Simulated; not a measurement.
SbRh: the change of pressure and energy less free atoms with volume per atom

All results are calculated. Periodic Kohn-Sham DFT of a crystal at fixed atoms; pressure and stress are positive in compression; the energy is the free energy less that of spherical unpolarised free atoms; site moments are those in the method's own spheres, positive along +z.

Cell of the first row (space group F-43m, No. 216):
```
CELL_PARAMETERS angstrom
0.00000 2.89240 2.89240
2.89240 0.00000 2.89240
2.89240 2.89240 0.00000
ATOMIC_POSITIONS crystal
Rh 0.00000 0.00000 0.00000
Sb 0.25000 0.25000 0.25000
```

Settings of every row: method all-electron LAPW; functional PBE; relativity scalar; k mesh 11x11x11; filling fermi-dirac; smearing width 0.08 eV; basis error target 0.25 meV/atom; nucleus gaussian.

Atom start moment: 0 on all atoms.

Limits: no spin-orbit coupling on heavy atoms; the cell comes from a prototype or a list of computed structures and needn't be the stable phase.

| row | volume per atom (Å³) | pressure (GPa) | energy less free atoms (eV/atom) |
| --- | --- | --- | --- |
| 1 | 24.199 | 6.36 | -5.6721 |
| 2 | 25.215 | 1.902 | -5.6978 |
| 3 | 25.73 | 0.012 | -5.7008 |
| 4 | 26.244 | ? | ? |
| 5 | 27.274 | -4.476 | -5.678 |

Question: what pressure and energy less free atoms should row 4 give?

Worked fit of pressure. Take u = (V_r/V)^(2/3) − 1 with V_r = 25.473 Å³ an atom, which is twice the finite (Eulerian) strain; such expansions in the strain, on which the Birch-Murnaghan equation of state is built, carry the rest volume and the bulk modulus. The shown rows have u = 0.0348, 0.00681, -0.00667, -0.04452. Least squares give pressure = 0.9275 + 140.845 × u + 437.72 × u² GPa; a straight line predicts inner rows, each left out in turn, worse (root mean square 0.45 against 0.0098 GPa). The rows lie off it by 0.001, -0.005, 0.004, -0.001 (root mean square 0.0033 GPa). The pressure vanishes at u = -0.0067, or V = 25.73 Å³ an atom, and there the bulk modulus at fixed shape and fractions is B = −V dP/dV = (2/3)(1 + u) dP/du = 89.4 GPa. The withheld row has u = -0.01968, so the fit gives 0.9275 + 140.845 × (-0.01968) + 437.72 × (-0.01968)² = -1.675 GPa.

The calculation gave -1.666 GPa. The fit lies 0.009 GPa (0.083 % of the column's range) below it; its largest miss of a shown row is 0.005 GPa.

Worked fit of energy less free atoms. Take u = (V_r/V)^(2/3) − 1 with V_r = 25.473 Å³ an atom, which is twice the finite (Eulerian) strain; such expansions in the strain, on which the Birch-Murnaghan equation of state is built, carry the rest volume and the bulk modulus. The shown rows have u = 0.0348, 0.00681, -0.00667, -0.04452. Least squares give energy less free atoms = −5.70006 + 0.2331 × u + 16.37 × u² eV/atom; a straight line predicts inner rows, each left out in turn, worse (root mean square 0.017 against 0.00018 eV/atom). The rows lie off it by 0.0000, -0.0001, 0.0001, 0.0000. Its lowest point lies at u = -0.0071, or V = 25.75 Å³ an atom, and the curvature there gives the bulk modulus at fixed shape and fractions, B = (4/9)(1 + u)² E″(u)/V = 89.3 GPa. The withheld row has u = -0.01968, so the fit gives −5.70006 + 0.2331 × (-0.01968) + 16.37 × (-0.01968)² = -5.6983 eV/atom.

The calculation gave -5.6981 eV/atom. The fit lies 0.0002 eV/atom (0.7 % of the column's range) below it; its largest miss of a shown row is 0.0001 eV/atom.

Run times: 5 timed runs behind this (inputs of 2 atoms) took 16 to 24 s of wall time each (median 18 s), on one thread (processor not recorded). Launch command: `dft run input.yaml --threads 1 --pin off --max-ram 2048MiB --backend cpu --events-out ev --progress --plain --runs-dir out`. The program was a development build.
